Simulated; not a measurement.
An input:

```yaml
crystal:
  lattice:
    - [0.0, 1.7950128714, 1.7950128714]
    - [1.7950128714, 0.0, 1.7950128714]
    - [1.7950128714, 1.7950128714, 0.0]
  atoms:
    - { symbol: Fe, position: [0.0, 0.0, 0.0], spin: 2.63 }
hamiltonian:
  xc: blyp
  pseudopotentials:
    kind: paw
    paw:
      Fe: "pseudopotentials/Fe.paw"
basis:
  ecutwfc: 420
  fft_grid_basis: typed
kpoints:
  mp_grid: { grid: [16, 16, 16], shift: [0, 0, 0] }
magnetization:
  spin_polarized: true
scf:
  occupations: { method: fermi_dirac, width: 0.05 }
  lower_state_search: "off"
output:
  stress: true
  write_density: true
  write_potential: true
  elf: true
  volumetric_format: npy
```

Terminal output

```
Engine: dft, aarch64-unknown-linux-gnu
Pseudopotentials: kind: paw
Pseudopotential: Fe, paw, valence charge 16, recommended cutoff 420 eV (normal) 
Functional definition: BLYP
  parameter beta = 0.0042
  parameter a = 0.04918
  parameter b = 0.132
  parameter c = 0.2533
  parameter d = 0.349
  exchange = b88_x(beta = beta)
  correlation = lyp_c(a = a, b = b, c = c, d = d)
Crystal: 1 atoms, lattice volume = 11.567 Å³
Basis set: ecut = 420 eV, 229 PW (Γ), exchange–correlation on 36×36×36 points (8 copies of the dense FFT grid, shifted against one another)
Bands: 14, of which v1, the nominal top of the filled ones, is band 8 counted from 1 (7 counted from 0)
Symmetry: 48 space group operations
Space group: Fm-3m (ITA 225), of the structure as read, at distance tolerance 2.3e-5 Å
Magnetic group: BNS 225.116 (UNI 1618), of the structure as read, at distance tolerance 2.3e-5 Å
k-points: 145 of 4096
Non-local potential: Fe, projectors of the file, l = 0: 3, l = 1: 2, l = 2: 3, l = 3: 1
PAW form: soft (Blöchl's): semilocal exchange-correlation on the pseudo side does not see the compensation charge
PAW frozen core: Fe, regenerated for the run's functional, and the local potential with it (the file was generated under x = pbe(κ = 0.804, μ = 0.2195149727645171), c = pbe(β = 0.06672455060314922))
PAW one-centre angular grid: Fe, 590 points (default); XC on 64 Gauss nodes
Initial density: superposition of atomic densities (chi_scale 0.1, normalization cell)
Starting moments: Σ|m| = 2.63 μB on 1 of 1 site
Initial wavefunctions: pseudopotential atomic-orbital guess
Functional: x = b88, c = lyp
iter 1 solved again at ethr=4.82e-4 eV; its pass at ethr=3.10e-3 eV (dr2=7.71e-2 eV) is discarded
SCF iter   1: F=—  HF=-4487.880497 eV  |F-HF|=—  |Δ(HF+E_count)|=         —  Δρ=2.94e-2 (↑2.42e-2 ↓2.94e-2)  dr2=7.74e-2  dr2_m=4.04e-2  M=2.362 μB ∫|m|=2.376 μB  β_m=0.30  ethr=4.82e-4  ⟨swp⟩=1.0  Hψ=25816  notcnv=0
SCF iter   2: F=—  HF=-4487.922142 eV  |F-HF|=—  |Δ(HF+E_count)|=   4.16e-2  Δρ=1.87e-2 (↑1.31e-2 ↓1.87e-2)  dr2=5.17e-3  dr2_m=2.41e-2  M=2.390 μB ∫|m|=2.413 μB  β_m=0.30  ethr=4.82e-4  ⟨swp⟩=2.6  Hψ=6933  notcnv=0
...
SCF iter  16: F=—  HF=-4487.992060 eV  |F-HF|=—  |Δ(HF+E_count)|=   9.89e-5  Δρ=7.94e-4 (↑7.94e-4 ↓7.08e-4)  dr2=5.58e-7  dr2_m=5.97e-5  M=2.419 μB ∫|m|=2.501 μB  β_m=0.57  ethr=1.08e-9  ⟨swp⟩=2.0  Hψ=6345  notcnv=0  defer=11
SCF iter  17: F=—  HF=-4487.992204 eV  |F-HF|=—  |Δ(HF+E_count)|=   1.44e-4  Δρ=1.08e-3 (↑9.96e-4 ↓1.08e-3)  dr2=8.98e-7  dr2_m=1.14e-4  M=2.428 μB ∫|m|=2.511 μB  β_m=0.34  ethr=1.08e-9  ⟨swp⟩=3.2  Hψ=7255  notcnv=0  defer=11
SCF iter  18: F=—  HF=-4487.992263 eV  |F-HF|=—  |Δ(HF+E_count)|=   5.97e-5  Δρ=1.44e-3 (↑1.44e-3 ↓3.38e-4)  dr2=1.08e-4  dr2_m=7.69e-5  M=2.438 μB ∫|m|=2.521 μB  β_m=0.22  ethr=1.08e-9  ⟨swp⟩=3.0  Hψ=7989  notcnv=0  defer=11
SCF iter  19: F=—  HF=-4487.992291 eV  |F-HF|=—  |Δ(HF+E_count)|=   2.78e-5  Δρ=2.90e-4 (↑2.23e-4 ↓2.90e-4)  dr2=4.07e-7  dr2_m=6.95e-6  M=2.447 μB ∫|m|=2.530 μB  β_m=0.55  ethr=1.08e-9  ⟨swp⟩=3.0  Hψ=8657  notcnv=0  defer=11
SCF iter  20: F=—  HF=-4487.992315 eV  |F-HF|=—  |Δ(HF+E_count)|=   2.39e-5  Δρ=1.41e-4 (↑1.41e-4 ↓1.13e-4)  dr2=8.04e-8  dr2_m=1.69e-6  M=2.460 μB ∫|m|=2.543 μB  β_m=0.74  ethr=1.08e-9  ⟨swp⟩=2.7  Hψ=6903  notcnv=0  defer=11
SCF iter  21: F=—  HF=-4487.992315 eV  |F-HF|=—  |Δ(HF+E_count)|=   5.27e-7  Δρ=4.66e-5 (↑4.66e-5 ↓3.97e-5)  dr2=4.38e-9  dr2_m=1.97e-7  M=2.457 μB ∫|m|=2.541 μB  β_m=0.87  ethr=5.02e-10  ⟨swp⟩=8.9  Hψ=24442  notcnv=0
iter 22 did not close the SCF: its close was put off for a magnetic moment that had not settled (scf_convergence_deferred on its scf_iter line)
SCF iter  22: F=-4487.992316 eV  HF=-4487.992316 eV  |F-HF|=5.18e-9  |Δ(HF+E_count)|=   1.26e-7  Δρ=1.80e-5 (↑1.80e-5 ↓1.46e-5)  dr2=8.91e-10  dr2_m=2.81e-8  M=2.457 μB ∫|m|=2.541 μB  β_m=0.94  ethr=2.73e-11  ⟨swp⟩=6.8  Hψ=19787  notcnv=0
SCF iter  23: F=-4487.992316 eV  HF=-4487.992316 eV  |F-HF|=1.11e-10  |Δ(HF+E_count)|=   1.83e-8  Δρ=2.28e-6 (↑2.28e-6 ↓2.06e-6)  dr2=4.81e-12  dr2_m=4.98e-10  M=2.458 μB ∫|m|=2.541 μB  ethr=5.57e-12  ⟨swp⟩=4.2  Hψ=18065  notcnv=0
SCF 1 converged in 23 iterations: F = -4487.992316 eV  dr2 = 4.81e-12
SCF converged after 23 iterations
Magnetization: 2.4577 μB (9.2288 up, 6.7712 down)
Absolute magnetization: 2.5415 μB (∫|ρ↑−ρ↓|, with the PAW one-centre terms)
Spin contamination: 0.0365 ħ² per cell (⟨S²⟩ above its minimum at these occupations)
Per-site moments (μB) at R_I (Å): [(2.4861365392935415, 1.047144263289363)]
Free energy (F): -4487.992316 eV
Harris-Foulkes:  -4487.992316 eV  (|F-HF|=1.11e-10)
Internal energy: -4487.978723 eV  (E = F + TS)
E sigma→0 (E₀):  -4487.985519 eV
Entropy (-TS):   -0.013592 eV (-13.592 meV/atom)
Fermi energy:    18.682231 eV
--- Per-component energies (eV) ---
  E_band       = -207.592233
  E_kinetic    = 350.980569
  E_local      = -2092.103904  (includes V_loc(G=0)·N_el)
  E_nonlocal   = 218.591594
  E_hartree    = 881.749265
  E_xc         = -115.955262
  E_vxc        = -148.982802  (∫ρ·V_xc dr)
  E_paw        = -1377.338351  (= ΣΔE_a)
  E_vpaw       = -299.576916  (= ΣTr[D̂ρ^β])
  E_aug_tail   = 0.000820  (compensation charges beyond the density's cutoff)
  E_ewald      = -2353.913405
  E_core_change = 0.009949  (= ΣΔE_core)
  E_smearing   = -0.013592  (= −TS)
  E_closure    = 0.000000  (closes the sum)
  Σ components = -4487.992316   (vs F -4487.992316, Δ=0.00e0)
--- Stress (GPa, compression-positive) ---
       13.615614      -0.000000       0.000000
       -0.000000      13.615614      -0.000000
       -0.000000       0.000000      13.615614
  P = ⅓ Tr σ = 13.6156 GPa (136.156 kbar)
--- Band table (eV; the first three rows and the last of 290) ---
  k-point 0 ↑: bands = ["-69.2750", "-35.1830", "-35.1830", "-35.1830", "10.2943", "16.3551", "16.3551", "16.3551", "17.4188", "17.4188", "40.5461", "44.9142", "44.9142", "44.9142"]
  k-point 1 ↑: bands = ["-69.2725", "-35.1980", "-35.1851", "-35.1851", "10.4460", "16.3093", "16.3946", "16.3946", "17.4018", "17.4018", "40.3006", "43.3116", "44.7063", "44.7063"]
  k-point 2 ↑: bands = ["-69.2650", "-35.2404", "-35.1909", "-35.1909", "10.8896", "16.1912", "16.4891", "16.4891", "17.3752", "17.3752", "38.7780", "41.8827", "44.2773", "44.2773"]
  k-point 144 ↓: bands = ["-66.2818", "-32.6394", "-32.6394", "-32.5176", "16.4604", "17.3787", "17.3787", "19.9760", "21.2048", "27.7620", "27.7620", "30.2230", "30.9938", "47.9159"]
```

Launched by

```sh
dft run input.yaml --threads 2 --pin off --max-ram 5120MiB --backend cpu --events-out ev --progress --plain --runs-dir out
```

On 2 threads of Arm Neoverse V1 (shared host) this took about 5.4 s of wall time and 9.8 s of CPU time.
